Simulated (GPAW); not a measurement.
CuO:

```xyz
2
Lattice="0.0000 2.3273 2.3273 2.3273 0.0000 2.3273 2.3273 2.3273 0.0000" Properties=species:S:1:pos:R:3 pbc="T T T"
Cu    0.0000    0.0000    0.0000
O     1.1636    1.1636    1.1636
```

Measurements of this composition are mostly on another form, of space group No. 15.

```yaml
Program: GPAW 26.7.0
Task: relaxation of cell and atoms
Functional: LDA
Potentials_or_basis: the program's PAW data sets (release 1.2.1) made for this functional
Cutoff: 800 eV
Basis: pw
k_mesh: 10 × 10 × 10
Occupations: fermi-dirac, width 0.05 eV
Spin: no spin polarisation
```

At the start: pressure -20.0 GPa; volume 12.60 Å³/atom.

Question: How do energy, volume and symmetry change on relaxing?

Answer: Over 5 steps the energy falls by 132.0 meV/atom and the volume is 10.70 Å³/atom (-15.1 %); space group F-43m (No. 216, to 0.05 Å).

Step by step:
```
step  energy change (eV)  largest force (eV/Å)  pressure (GPa)  volume (Å³)
   1              0.0000                0.0000          -20.02        25.21
   2             -0.0945                0.0000          -17.21        24.37
   3             -0.2453                0.0000            6.90        20.64
   4             -0.2639                0.0000           -1.16        21.53
   5             -0.2639                0.0000           -0.05        21.40
```

Final structure:
```yaml
crystal:
  lattice:
    - [0.00000, 2.20349, 2.20349]
    - [2.20349, 0.00000, 2.20349]
    - [2.20349, 2.20349, 0.00000]
  atoms:
    - { symbol: Cu, position: [0.00000, 0.00000, 0.00000] }
    - { symbol: O, position: [0.25000, 0.25000, 0.25000] }
```

Caveat: with this Cu data set, volumes or pressures lay over 1.5 % or 2 GPa off other programs in two to four cells of ten; the real-space grid changes only in steps as the cell moves; the volume moved by over 15 % at a fixed basis, so the end points are rough; an odd number of electrons without spin polarisation forces a metal; a magnetic or distorted state may lie lower; the run has no spin polarisation.

The LDA cell relaxation behind this (2 atoms in its input) took 1.7 min on one thread of Arm Neoverse V2. The host was shared with other jobs.
